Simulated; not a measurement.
Theory: DFT PBE, scalar-relativistic, plane waves, PAW. All cells share a 420 eV cutoff and Γ-centred k meshes spaced at most about 0.3 Å⁻¹ (about 0.25 or finer for metals, 2π included). No spin polarisation.

All energies are static (0 K, no zero-point motion).

Task: Which of these relaxed structures of Ta3WN2 is the lowest in energy?
A.

```cif
data_structure
_symmetry_space_group_name_H-M 'P6/mmm'
_symmetry_Int_Tables_number 191
_cell_length_a 5.8174
_cell_length_b 5.8174
_cell_length_c 2.7942
_cell_angle_alpha 90.000
_cell_angle_beta 90.000
_cell_angle_gamma 120.000
_cell_volume 81.89
loop_
_atom_site_label
_atom_site_type_symbol
_atom_site_symmetry_multiplicity
_atom_site_Wyckoff_symbol
_atom_site_fract_x
_atom_site_fract_y
_atom_site_fract_z
_atom_site_occupancy
Ta1 Ta 3 g 0.50000 0.00000 0.50000 1
W1 W 1 a 0.00000 0.00000 0.00000 1
N1 N 2 c 0.33333 0.66667 0.00000 1
```

B.

```cif
data_structure
_symmetry_space_group_name_H-M 'P4/mmm'
_symmetry_Int_Tables_number 123
_cell_length_a 2.7374
_cell_length_b 2.7374
_cell_length_c 10.4193
_cell_angle_alpha 90.000
_cell_angle_beta 90.000
_cell_angle_gamma 90.000
_cell_volume 78.07
loop_
_atom_site_label
_atom_site_type_symbol
_atom_site_symmetry_multiplicity
_atom_site_Wyckoff_symbol
_atom_site_fract_x
_atom_site_fract_y
_atom_site_fract_z
_atom_site_occupancy
Ta1 Ta 2 g 0.00000 0.00000 0.73067 1
Ta2 Ta 1 d 0.50000 0.50000 0.50000 1
W1 W 1 a 0.00000 0.00000 0.00000 1
N1 N 2 h 0.50000 0.50000 0.87858 1
```

Result: A. The other, B, lies 0.36 eV/atom higher. Forms: A P6/mmm; B P4/mmm. Counting N atoms around Ta and W (those within 1.25 times the shortest such distance or 1.15 times the sum of covalent radii, 1.27 where that leaves under three; a plus sign parts nearer from farther groups; the shortest distance is added where it exceeds 1.18 times the sum of covalent radii; a slash parts the counts of unlike sites): A has Ta 4, W 6 from 3.4 Å; B has Ta 4/2+8 from 3.9 Å, W 8. Both come from invented guesses.

Spin–orbit coupling, which can matter for Ta and W, is left out. Cells relaxed within their symmetry can be saddle points. Some structure types and database cells were kept out of the candidates from the start, so a known form may be missing.
